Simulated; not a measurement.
# AlGaP2: a single-point run

Aim: a sound single-point run of AlGaP2. The structure is shown as the input types it. The cell is built on a prototype (ordering on zincblende) and needn't be the phase found in nature.

Computed with an electronic-structure code (density functional or hybrid calculation with the settings of its input, plane waves (as first typed), unless a step's input says otherwise).

2 further runs of the same task are left out: 2 that didn't finish.

**1. The system as given**

It takes space group P-4m2 (No. 115, tetragonal). The conventional cell has a = 3.868 Å, b = 3.868 Å, c = 5.459 Å, α = 90.00°, β = 90.00°, γ = 90.00°. Al (site symmetry -4m2) is surrounded by 4 P at 2.37 Å. P (site symmetry 2mm) is surrounded by 2 Al at 2.37 Å and 2 Ga at 2.37 Å. Around Ga (site symmetry -4m2) lie 4 P at 2.37 Å.

Coordinates:

```cif
data_structure
_symmetry_space_group_name_H-M 'P-4m2'
_symmetry_Int_Tables_number 115
_cell_length_a 3.8679
_cell_length_b 3.8679
_cell_length_c 5.4587
_cell_angle_alpha 90.000
_cell_angle_beta 90.000
_cell_angle_gamma 90.000
_cell_volume 81.67
loop_
_atom_site_label
_atom_site_type_symbol
_atom_site_symmetry_multiplicity
_atom_site_Wyckoff_symbol
_atom_site_fract_x
_atom_site_fract_y
_atom_site_fract_z
_atom_site_occupancy
Al1 Al 1 a 0.00000 0.00000 0.00000 1
P1 P 2 g 0.00000 0.50000 0.24981 1
Ga1 Ga 1 c 0.50000 0.50000 0.50000 1
```

**2. The run**

Contents of input.yaml:

```yaml
crystal:
  lattice:
    - [3.8678918866, 0.0, 0.0]
    - [0.0, 3.8678918866, 0.0]
    - [0.0, 0.0, 5.4586812611]
  atoms:
    - { symbol: Al, position: [0.0, 0.0, 0.0] }
    - { symbol: P, position: [0.0, 0.5, 0.2498138054] }
    - { symbol: Ga, position: [0.5, 0.5, 0.5] }
    - { symbol: P, position: [0.5, 0.0, 0.7501861946] }
kpoints:
  mp_grid: { grid: [2, 4, 6] }
hamiltonian:
  xc: pbe
scf:
  occupations: { method: fixed }
  n_extra_bands: 5
output:
  forces: true
  stress: true
  eigenvalues: true
```

Started as:

```bash
dft run input.yaml --threads 4 --pin off --max-ram 3686MiB --backend cpu --events-out ev --progress --plain --runs-dir out
```

**Question.** How will this run end, and is anything wrong with its input?

The run converged and reported no error, with warnings (symmetry narrowed by mesh). Its log warns: «crystal.symmetry: narrowed to the stabiliser of the k-point mesh — unitary ops 8 → 4; excluded 4 operations that carry a point of the 2×4×6 mesh (shift [0, 0 ...»

In the input, kpoints.mp_grid.grid is [2, 4, 6]. The mesh doesn't respect the lattice's symmetry: fewer operations survive, and spurious anisotropy appears.

The test: set kpoints.mp_grid.grid to [4, 4, 4].

Run times: of two timed runs behind this (inputs of 4 atoms), the shorter needed 1.6 s of wall time and the longer 2 s, on 4 threads of Arm Neoverse N1. For example: PBE single point, 1.6 s. The hosts were shared with other jobs. The program was a development build.
